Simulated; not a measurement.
# The blue phosphorene bilayer (AB) under a gate

How does the blue phosphorene bilayer (AB) take up charge from its gate?

Calculated with an electronic-structure code; plane-wave DFT, PBE-D3(BJ), built-in PAW.

This is a report of a sequence of runs, with most program output left out.

**1. Set-up**

The cell holds 4 atoms: 4 P. Its edges and angles: a = 3.280 Å, b = 3.280 Å, c = 42.380 Å, α = 90.0°, β = 90.0°, γ = 120.0°. Regions: layer 1: blue phosphorene, 2 atoms (2 P); layer 2: blue phosphorene, 2 atoms (2 P). Vacuum lies along c.

**2. Relaxing the slab**

The starting cell is a guess, so the in-plane lattice and the atoms are relaxed first, with the slab cut off from its images along the normal.

Input file input.yaml:

```yaml
crystal:
  lattice:
    - [3.28, 0.0, 0.0]
    - [-1.64, 2.8405633244, 0.0]
    - [0.0, 0.0, 42.3799999985]
  atoms:
    - { symbol: P, position: [0.6666666667, 0.3333333333, 0.4329872582] }
    - { symbol: P, position: [0.3333333333, 0.6666666667, 0.4622463426] }
    - { symbol: P, position: [0.0, 0.0, 0.5377536574] }
    - { symbol: P, position: [0.6666666667, 0.3333333333, 0.5670127418] }
  periodic: [true, true, false]
kpoints:
  mp_grid: { grid: [12, 12, 1] }
hamiltonian:
  xc: pbe
  dispersion: d3bj
scf:
  occupations: { method: fermi_dirac, width: 0.05 }
  convergence: { dr2_threshold: 1.0e-09 }
relax:
  f_tol: 0.004
  max_steps: 90
  cell: {}
output:
  write_potential: true
  write_density: true
  volumetric_format: npy
```

Command:

```console
dft run input.yaml --threads 4 --pin off --max-ram 16384MiB --backend cpu --events-out ev --progress --plain --runs-dir out
```

It took 12 s on 4 threads of Arm Neoverse V1, shared host; peak memory 0.66 GiB.

Step by step:

```
step  energy less that of the first step (eV)  largest force component (eV/Å)  volume (Å³)
   1                                   0.0000                          0.0609       394.86
   2                                  -0.0045                          0.1049       390.72
   3                                  -0.0046                          0.1222       388.33
   4                                  -0.0056                          0.0101       389.18
   5                                  -0.0056                          0.0038       389.45
  6*                                  -0.0055                          0.0039       389.45
```

Relaxation steps marked * repeat the geometry before them on a plane-wave basis chosen anew for their cell, so energy and pressure can jump there.

Forces are held to the 12 operations that the run works with; a distortion that breaks them can't arise in this run.

```
cell as run  before  after  change
      a (Å)   3.280  3.257  -0.7 %
      b (Å)   3.280  3.257  -0.7 %
```

The atoms that moved most (Å, along periodic axes as changes of fractional coordinates times the final cell, across vacuum about the mean position):

```
atom     dx     dy      dz  length
  P4  0.000  0.000   0.072   0.072
  P1  0.000  0.000  -0.072   0.072
  P2  0.000  0.000  -0.070   0.070
  P3  0.000  0.000   0.070   0.070
```

Final coordinates:

```cif
data_structure
_symmetry_space_group_name_H-M 'P 1'
_symmetry_Int_Tables_number 1
_cell_length_a 3.2575
_cell_length_b 3.2575
_cell_length_c 42.3800
_cell_angle_alpha 90.000
_cell_angle_beta 90.000
_cell_angle_gamma 120.000
_cell_volume 389.45
loop_
_atom_site_label
_atom_site_type_symbol
_atom_site_fract_x
_atom_site_fract_y
_atom_site_fract_z
_atom_site_occupancy
P1 P 0.66667 0.33333 0.43128 1
P2 P 0.33333 0.66667 0.46060 1
P3 P 0.00000 0.00000 0.53940 1
P4 P 0.66667 0.33333 0.56872 1
```

The lattice constant a goes from 3.280 to 3.257 Å.

**3. Gated layer, added electrons 0, start network**

The slab is cut off from its images along the normal. A charged sheet stands for each gate, the layer takes the opposite charge, and a barrier ahead of the sheet keeps electrons from leaking to it. The uncharged case sets the zero; a dense mesh is needed because few carriers fill a small part of the zone.

The cell differs from the one that the last finished run ended in (c 42.380 → 41.525 Å).

Input file input.yaml:

```yaml
crystal:
  lattice:
    - [3.257455887, 0.0, 0.0]
    - [-1.6287279435, 2.8210395498, 0.0]
    - [0.0, 0.0, 41.5249602803]
  atoms:
    - { symbol: P, position: [0.6666666667, 0.3333333333, 0.4298619404] }
    - { symbol: P, position: [0.3333333333, 0.6666666667, 0.4597904339] }
    - { symbol: P, position: [0.0, 0.0, 0.5402095661] }
    - { symbol: P, position: [0.6666666667, 0.3333333333, 0.5701380596] }
  periodic: [true, true, false]
  symmetry: { detect: true }
kpoints:
  mp_grid: { grid: [90, 90, 1] }
  band_path:
    path: [[0, 0, 0], [0.5, 0, 0], [0.33333333, 0.33333333, 0], [0, 0, 0]]
    npoints: 16
hamiltonian:
  xc: pbe
  dispersion: d3bj
scf:
  occupations: { method: fermi_dirac, width: 0.02585 }
  convergence: { dr2_threshold: 1.0e-10 }
output:
  forces: true
  eigenvalues: true
  dos: { projected: true, e_range: [-3, 3], de: 0.01 }
  write_potential: true
  write_density: true
  volumetric_format: npy
  elf: true
external_charges:
  - { charge: 0, barrier: 10, axis: 3, height: 27.175, sigma: 0.25 }
```

Run time: 2.8 min. Hardware: 4 threads; peak memory 3.6 GiB; 11 min of CPU time.

Numbers from this step:

| Property | Result |
| --- | --- |
| gap on the k-mesh | 1.154 eV |
| gap along the path | 1.159 eV |
| smallest direct gap along the path | 1.707 eV |
| gap, the smaller of path and mesh | 1.154 eV |
| potential beyond the upper barrier and gate, less the barrier, from the Fermi level | 4.966 eV |

Running mean over a fixed 2.7 Å (it still follows the layers) of the planar mean; beyond a gate it holds the 10 eV model barrier. Table of electron's electrostatic potential energy less the Fermi level by z:

z (Å), electron's electrostatic potential energy less the Fermi level (eV) and a bar from the least value:
```
        4        5.0 #################
        6        5.0 #################
        8        5.0 #################
       10        5.0 #################
       12        5.0 #################
       14        5.0 #################
       16        3.5 ###############
       18       -8.3 
       20       -2.4 ########
       22       -4.9 ####
       24       -5.5 ####
       26        5.4 ##################
       28       13.0 ###########################
       30       15.0 ##############################
       32       15.0 ##############################
       34       15.0 ##############################
       36       15.0 ##############################
       38       15.0 ##############################
```

The density of states has structure finer than the step of the table below, so its rows give means over 0.1 eV, whole bins alone (the curve runs from -3 to 2.53 eV). Peaks (eV: height): -2.22: 4.40, -2.14: 4.16, -1.68: 6.46, -0.62: 7.23, 1.48: 4.15, 1.75: 3.57, 2.29: 3.57.

Table of density of states by energy, zero at the Fermi level of the run, which the smearing sets inside the gap; means over each step:

energy (eV), density of states (states/eV a cell) and a bar:
```
     -2.9       1.35 #########
     -2.8       2.05 #############
     -2.7       2.61 ################
     -2.6       2.12 #############
     -2.5       1.94 ############
     -2.4       1.92 ############
     -2.3       2.47 ################
     -2.2       3.44 ######################
     -2.1       3.44 ######################
     -2.0       3.00 ###################
     -1.9       3.17 ####################
     -1.8       3.44 ######################
     -1.7       4.75 ##############################
     -1.6       3.10 ####################
     -1.5       1.24 ########
     -1.4       1.21 ########
     -1.3       1.18 #######
     -1.2       0.79 #####
     -1.1       0.74 #####
     -1.0       0.77 #####
     -0.9       0.82 #####
     -0.8       1.05 #######
     -0.7       2.69 #################
     -0.6       2.82 ##################
     -0.5       0.00 
     -0.4       0.00 
     -0.3       0.00 
     -0.2       0.00 
     -0.1       0.00 
      0.0       0.00 
      0.1       0.00 
      0.2       0.00 
      0.3       0.00 
      0.4       0.00 
      0.5       0.02 
      0.6       0.64 ####
      0.7       0.80 #####
      0.8       0.84 #####
      0.9       0.93 ######
      1.0       2.18 ##############
      1.1       2.36 ###############
      1.2       2.28 ##############
      1.3       2.37 ###############
      1.4       2.67 #################
      1.5       3.13 ####################
      1.6       2.18 ##############
      1.7       2.19 ##############
      1.8       2.65 #################
      1.9       2.37 ###############
      2.0       2.42 ###############
      2.1       2.60 ################
      2.2       2.57 ################
      2.3       3.12 ####################
      2.4       2.54 ################
```

Projected DOS per atom over height of the atomic layer and energy from the Fermi level. Layers: P P P P from below.

Ten even steps from '0' (0.00 states/eV) to '9' (0.85 states/eV), each cell a mean:
```
6666
6666
6666
5555
7777
5555
3333
1111
0000
0000
0000
0000
5555
2222
2222
3333
9889
9999
9999
6666
7667
4444
```
Columns: height of the atomic layer (Å) from 17.9 to 23.7 (not evenly spaced); rows upwards: energy from the Fermi level (eV) from -2.98 to 2.52.

The electronic bands at the labelled points (eV, zero at the Fermi level of the run, which the smearing sets inside the gap):

```
  point  band 7  band 8  band 9  band 10  band 11  band 12  band 13  band 14
      Γ   -1.24   -1.23   -1.23    -0.76     2.75     2.75     2.76     2.84
halfway   -2.63   -2.58   -1.73    -0.72     1.09     1.23     3.63     4.09
      M   -3.46   -3.41   -2.89    -2.24     0.75     0.95     1.75     2.91
halfway   -3.78   -3.75   -2.74    -2.24     1.38     2.18     2.98     3.14
      K   -3.02   -2.99   -2.99    -2.83     0.96     0.96     3.67     4.36
halfway   -3.94   -3.90   -1.62    -0.75     2.16     2.67     3.06     3.18
      Γ   -1.24   -1.23   -1.23    -0.76     2.75     2.75     2.76     2.84
```

Electrostatic potential energy in the ca plane at fractional y = 0.333, with atoms of P within 0.2 Å of it. With pseudopotentials it is smooth inside the atoms' cores, unlike the true potential.

Ten even steps from '0' (-60 eV) to '9' (10 eV), each cell a mean:
```
88888888888876446777888888777645678888889999
88888888888862003678888888876200378888889999
88888888888750001678888888875000168888889999
88888888888862004778888888876200478888889999
88888888888876556777888888777655678888889999
88888888888887777667788887767777888888889999
88888888888888877667788887666778888888889999
88888888888887777777888887767777788888889999
```
Columns run along c (16.0 Å, from fractional 0.31 to 0.69 of the cell; values clipped at the 3rd and 97th percentile), rows up along a (3.3 Å). Atoms in or near the plane, at fractional coordinates: P at (0.43, 0.67), P at (0.57, 0.67).

Valence density in the ca plane at fractional y = 0.333, with atoms of P within 0.2 Å of it. It is the smooth field of the valence electrons, not physical close to the nuclei.

Ten even steps from '0' (0.00 e/Å³) to '9' (0.74 e/Å³), each cell a mean:
```
00000000000136787532100001246887521000000000
00000000000278568521000000136856951000000000
00000000001388237521000000136623962000000000
00000000000268678521000000136867841000000000
00000000000135777532100001246776420000000000
00000000000012345543210012455542100000000000
00000000000001234554210013455421100000000000
00000000000012345543200012455543210000000000
```
Columns run along c (16.0 Å, from fractional 0.31 to 0.69 of the cell), rows up along a (3.3 Å). Atoms in or near the plane, at fractional coordinates: P at (0.43, 0.67), P at (0.57, 0.67).

ELF in the ca plane at fractional y = 0.333, with atoms of P within 0.2 Å of it. It is the smooth field of the valence electrons, not physical close to the nuclei.

Values, 5 rows by 16 columns, each cell a mean:
```
0.00 0.00 0.06 0.56 0.88 0.64 0.55 0.19 0.06 0.33 0.66 0.71 0.83 0.31 0.01 0.00
0.00 0.00 0.14 0.78 0.93 0.11 0.39 0.05 0.01 0.13 0.37 0.39 0.95 0.54 0.04 0.00
0.00 0.00 0.07 0.57 0.89 0.62 0.55 0.19 0.05 0.30 0.65 0.70 0.84 0.32 0.02 0.00
0.00 0.00 0.01 0.09 0.31 0.49 0.64 0.55 0.19 0.67 0.61 0.41 0.22 0.03 0.00 0.00
0.00 0.00 0.01 0.07 0.28 0.47 0.64 0.57 0.20 0.68 0.60 0.38 0.19 0.03 0.00 0.00
```
Columns run along c (16.0 Å, from fractional 0.31 to 0.69 of the cell), rows up along a (3.3 Å). Atoms in or near the plane, at fractional coordinates: P at (0.43, 0.67), P at (0.57, 0.67).

The gap, the smaller of path and mesh, is 1.154 eV.

**4. Gated layer, added electrons 1×10¹³ per cm², start atoms**

input.yaml, the sections that differ from step 3:

```yaml
total_charge: -0.009189
kpoints:
  mp_grid: { grid: [90, 90, 1] }
output:
  forces: true
  eigenvalues: true
  write_potential: true
  write_density: true
  volumetric_format: npy
external_charges:
  - { charge: 0, barrier: 10, axis: 3, height: 27.175, sigma: 0.25 }
  - { charge: 0.009189, axis: 3, height: 28.675, sigma: 0.5 }
# crystal, hamiltonian, scf: as in step 3
```

It took 2.9 min on 4 threads; peak memory 3.6 GiB.

This step gave:

```
energy at zero smearing                                                             : -3023.6785 eV
potential beyond the upper barrier and gate, less the barrier, from the Fermi level : 3.716 eV
```

Against the uncharged case this takes +1.25 V.

**5. Gated layer, added electrons 3×10¹³ per cm², start atoms**

input.yaml: that of step 4 with these lines changed.

```diff
@@ -12,3 +12,3 @@
   symmetry: { detect: true }
-total_charge: -0.009189
+total_charge: -0.027568
 kpoints:
@@ -29,2 +29,2 @@
   - { charge: 0, barrier: 10, axis: 3, height: 27.175, sigma: 0.25 }
-  - { charge: 0.009189, axis: 3, height: 28.675, sigma: 0.5 }
+  - { charge: 0.027568, axis: 3, height: 28.675, sigma: 0.5 }
```

Run time: 3 min. Hardware: 4 threads; peak memory 3.6 GiB.

Against the uncharged case this takes +2.67 V.

**6. Gated layer, added electrons 6×10¹³ per cm², start atoms**

input.yaml: that of step 5 with these lines changed.

```diff
@@ -12,3 +12,3 @@
   symmetry: { detect: true }
-total_charge: -0.027568
+total_charge: -0.055136
 kpoints:
@@ -29,2 +29,2 @@
   - { charge: 0, barrier: 10, axis: 3, height: 27.175, sigma: 0.25 }
-  - { charge: 0.027568, axis: 3, height: 28.675, sigma: 0.5 }
+  - { charge: 0.055136, axis: 3, height: 28.675, sigma: 0.5 }
```

Wall time 2.8 min (4 threads); peak memory 3.6 GiB; 11 min of CPU time.

Against the uncharged case this takes +4.73 V.

**7. Gated layer, added electrons 10×10¹³ per cm², start atoms**

input.yaml: that of step 6 with these lines changed.

```diff
@@ -12,3 +12,3 @@
   symmetry: { detect: true }
-total_charge: -0.055136
+total_charge: -0.091894
 kpoints:
@@ -29,2 +29,2 @@
   - { charge: 0, barrier: 10, axis: 3, height: 27.175, sigma: 0.25 }
-  - { charge: 0.055136, axis: 3, height: 28.675, sigma: 0.5 }
+  - { charge: 0.091894, axis: 3, height: 28.675, sigma: 0.5 }
```

It took 2.8 min on 4 threads; peak memory 3.7 GiB.

Running mean over a fixed 2.7 Å (it still follows the layers) of the planar mean; beyond a gate it holds the 10 eV model barrier. Table of electron's electrostatic potential energy less the Fermi level by z:

```
z (Å)  electron's electrostatic potential energy less the Fermi level (eV)
    4                                                                 4.56
    5                                                                 4.56
    6                                                                 4.56
    7                                                                 4.56
    8                                                                 4.56
    9                                                                 4.56
   10                                                                 4.56
   11                                                                 4.56
   12                                                                 4.56
   13                                                                 4.55
   14                                                                 4.55
   15                                                                 4.46
   16                                                                 3.01
   17                                                                -2.90
   18                                                                -8.78
   19                                                                -8.51
   20                                                                -2.96
   21                                                               -0.789
   22                                                                -5.58
   23                                                                -10.3
   24                                                                -6.38
   25                                                                -1.06
   26                                                                 2.67
   27                                                                 4.97
   28                                                                 7.07
   29                                                                 8.04
   30                                                                 7.66
   31                                                                 7.61
   32                                                                 7.61
   33                                                                 7.61
   34                                                                 7.61
   35                                                                 7.61
   36                                                                 7.61
   37                                                                 7.61
   38                                                                 7.61
```

Against the uncharged case this takes +7.36 V.

**8. Gated layer, added electrons -1×10¹³ per cm², start atoms**

input.yaml: that of step 7 with these lines changed.

```diff
@@ -12,3 +12,3 @@
   symmetry: { detect: true }
-total_charge: -0.091894
+total_charge: 0.009189
 kpoints:
@@ -29,2 +29,2 @@
   - { charge: 0, barrier: 10, axis: 3, height: 27.175, sigma: 0.25 }
-  - { charge: 0.091894, axis: 3, height: 28.675, sigma: 0.5 }
+  - { charge: -0.009189, axis: 3, height: 28.675, sigma: 0.5 }
```

Wall time 2.7 min (4 threads); peak memory 3.6 GiB.

Against the uncharged case this takes -1.24 V.

**9. Gated layer, added electrons -3×10¹³ per cm², start atoms**

input.yaml: that of step 8 with these lines changed.

```diff
@@ -12,3 +12,3 @@
   symmetry: { detect: true }
-total_charge: 0.009189
+total_charge: 0.027568
 kpoints:
@@ -29,2 +29,2 @@
   - { charge: 0, barrier: 10, axis: 3, height: 27.175, sigma: 0.25 }
-  - { charge: -0.009189, axis: 3, height: 28.675, sigma: 0.5 }
+  - { charge: -0.027568, axis: 3, height: 28.675, sigma: 0.5 }
```

Run time: 2.8 min. Hardware: 4 threads; peak memory 3.6 GiB.

Against the uncharged case this takes -2.67 V.

(Continued in part 2 of 2.)

[Logs are printed without paths, hosts, clocks, repeated set-up lines and the standing remarks that a program may print on its own settings, such as how far it seeks lower states.]

[Hosts, paths, dates, database ids (printed as entryN), source tags and the programs' standing remarks are cut or masked in the printed files.]

[Maps of the electrostatic potential energy from the program leave out the sawtooth potential of an applied field or a dipole correction, so their vacuum need not be flat; planar profiles and work functions include it.]
